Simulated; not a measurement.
## Step by step: TePd, relaxation of cell and atoms

Theory: DFT, PBE, PAW with the program's default frozen-core files, scalar-relativistic.

Command: `dft run input.yaml --threads 1 --pin off --max-ram 2048MiB --backend cpu --events-out ev --progress --plain --runs-dir out` The run took about 31 s on 1 thread of a shared machine.

```yaml
crystal:
  lattice:
    - [0.0, 3.1312775184, 3.1312775184]
    - [3.1312775184, 0.0, 3.1312775184]
    - [3.1312775184, 3.1312775184, 0.0]
  atoms:
    - { symbol: Pd, position: [0.0, 0.0, 0.0] }
    - { symbol: Te, position: [0.25, 0.25, 0.25] }
kpoints:
  mp_grid: { grid: [11, 11, 11] }
scf:
  occupations: { method: fermi_dirac, width: 0.08 }
hamiltonian:
  xc: pbe
  pseudopotentials: { kind: paw }
output:
  forces: true
  stress: true
relax:
  f_tol: 0.005
  max_steps: 80
  cell: {}
```

Spin polarisation is left out, and whether a magnetic state lies lower isn't shown here.

No spin–orbit coupling, which matters for the heavy atoms here.

The cell is built from the zincblende type as a first guess.

The cutoff is 420 eV; energies and pressures of the walk include the program's estimate of the Pulay term.

Each frame lists the cell vectors (Å), then Cartesian positions (Å); symmetry keeps all forces zero. Free energies count from the first step, -13953.0202 eV.

The walk took 5 evaluations in all; steps that aren't listed are left out.

Step 1: E = 0.0 meV, P = -5.32 GPa

```
cell 0.0000 3.1313 3.1313 3.1313 0.0000 3.1313 3.1313 3.1313 0.0000
Pd    0.0000    0.0000    0.0000
Te    1.5656    1.5656    1.5656
```

Step 2: E = -87.8 meV, P = 3.51 GPa

```
cell 0.0000 2.9786 2.9786 2.9786 0.0000 2.9786 2.9786 2.9786 0.0000
Pd    0.0000    0.0000    0.0000
Te    1.4893    1.4893    1.4893
```

Step 3: E = -111.9 meV, P = -0.71 GPa

```
cell 0.0000 3.0357 3.0357 3.0357 0.0000 3.0357 3.0357 3.0357 0.0000
Pd    0.0000    0.0000    0.0000
Te    1.5179    1.5179    1.5179
```

(1) How does the relaxation end?

Results:

(1) It converges, with a = 6.051 Å, b = 6.051 Å, c = 6.051 Å, α = 90.00°, β = 90.00°, γ = 90.00° (conventional cell, space group F-43m). The last solve (on a basis chosen afresh for the final cell, so its energy is not quite comparable) gives E = -111.8 meV, P = -0.03 GPa:
```
cell 0.0000 3.0254 3.0254 3.0254 0.0000 3.0254 3.0254 3.0254 0.0000
Pd    0.0000    0.0000    0.0000
Te    1.5127    1.5127    1.5127
```
